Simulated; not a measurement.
# SiO₂ under strain: Field gradients at the nuclei

The cell is a COD entry, relaxed with PBE at fixed cell and then changed (z compressed by 3 %, ions relaxed).

```yaml
crystal:
  lattice:
    - [4.77500, 0.00000, 0.00000]
    - [-2.38750, 4.13527, 0.00000]
    - [0.00000, 0.00000, 5.14546]
  atoms:
    - { symbol: Si, position: [0.45078, 0.00000, 0.83333] }
    - { symbol: Si, position: [0.00000, 0.45078, 0.16667] }
    - { symbol: Si, position: [0.54922, 0.54922, 0.50000] }
    - { symbol: O, position: [0.40117, 0.29490, 0.73917] }
    - { symbol: O, position: [0.29490, 0.40117, 0.26083] }
    - { symbol: O, position: [0.70510, 0.10628, 0.07251] }
    - { symbol: O, position: [0.59883, 0.89372, 0.59416] }
    - { symbol: O, position: [0.89372, 0.59883, 0.40584] }
    - { symbol: O, position: [0.10628, 0.70510, 0.92749] }
```

Sites (sets of like atoms) are named by element and the number of their first atom in this list.

Computed with an electronic-structure code: DFT, PBE, plane waves and PAW, scalar-relativistic, 420 eV cutoff, Γ-centred 7×7×6 k-points, Fermi–Dirac smearing 0.02 eV.

Conventions: |V_zz| ≥ |V_yy| ≥ |V_xx|, η = (V_xx − V_yy)/V_zz, C_Q = eQV_zz/h. Directions are in the Cartesian axes of the cell vectors above, for the atom listed; none is given where the gradient is under 0.02 or η is above 0.95.

| site | first atom | first shell | V_zz (10²¹ V/m²) | η | direction of V_zz (x, y, z) |
| --- | --- | --- | --- | --- | --- |
| Si | 1 | 4 O at 1.61–1.62 Å | -0.51 | 0.18 | 0.00 0.94 -0.35 |
| O | 4 | 2 Si at 1.61–1.62 Å, angle 133° | 8.51 | 0.39 | -0.29 0.77 -0.56 |

At O V_zz runs parallel to the line that joins its two neighbours (within 2°).

At this changed cell the PBE pressure is 9 GPa.

Timing: the run behind this (9 atoms in its input) took 7.8 s (wall time) on 4 threads of Intel Xeon Platinum 8488C (Sapphire Rapids), with a peak memory of 0.52 GiB. Command: `dft run input.yaml --threads 4 --pin off --max-ram 8192MiB --backend cpu --events-out ev --progress --plain --runs-dir out`. The host was shared, and the program was a development build.
